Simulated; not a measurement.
This Ti4AlN3 structure is the end of a relaxation. The cell was found from a proposed guess, not taken from experiment.

These are results of DFT PBE, scalar-relativistic, plane waves, PAW, not measurements. Cutoff 420 eV, Γ-centred mesh, Gaussian smearing, no spin polarisation.

```
Ti Al N
1.0
     2.96820    0.00000    0.00000
    -1.48410    2.57054    0.00000
     0.00000    0.00000   23.89553
Ti Al N
8 2 6
Direct
  0.66667 0.33333 0.94580
  0.33333 0.66667 0.84472
  0.33333 0.66667 0.05420
  0.66667 0.33333 0.15528
  0.66667 0.33333 0.55420
  0.33333 0.66667 0.65528
  0.33333 0.66667 0.44580
  0.66667 0.33333 0.34472
  0.66667 0.33333 0.75000
  0.33333 0.66667 0.25000
  0.00000 0.00000 0.89113
  0.00000 0.00000 0.10887
  0.00000 0.00000 0.00000
  0.00000 0.00000 0.60887
  0.00000 0.00000 0.39113
  0.00000 0.00000 0.50000
```

Formation energies are uncorrected and refer to the elements' standard structures at the same level (N₂ as a molecule).

Question: Find its symmetry and describe it.

Answer: P6_3/mmc (No. 194). Conventional cell: a = 2.968 Å, c = 23.896 Å. Ti on its first site has 6 N at 2.15 Å; Ti on its second site has 3 N at 2.04 Å and 3 Al at 2.84 Å; Al is surrounded by 6 Ti at 2.84 Å and 6 Al at 2.97 Å; N on a site of symmetry 3m is surrounded by 6 Ti at 2.04–2.15 Å; 1 more site not described.

Question: How far does it lie from the elements in energy?

Answer: −1.39 eV/atom.

Question: Is it a metal?

Answer: Yes, bands cross the Fermi level on the 12×12×2 mesh.

The last run used a 12×12×2 mesh (in the run's order of axes) for its 16-atom cell and Gaussian smearing of 0.10 eV. Symmetry constrained the relaxation, so the result can be a saddle point. Another cell of the same search, in P6_3/mmc, lies 79 meV/atom lower, so this cell isn't the stable form at this level.

Timing: 3 of the runs behind this (PBE cell relaxation; inputs of 16 atoms) took 2.3 to 4.4 min of wall time each, on one thread of Arm Neoverse V2. Launch command: `dft run input.yaml --threads 1 --pin off --max-ram 2560MiB --backend cpu --events-out ev --progress --plain --runs-dir out`. The hosts were shared with other jobs. The program was a development build.
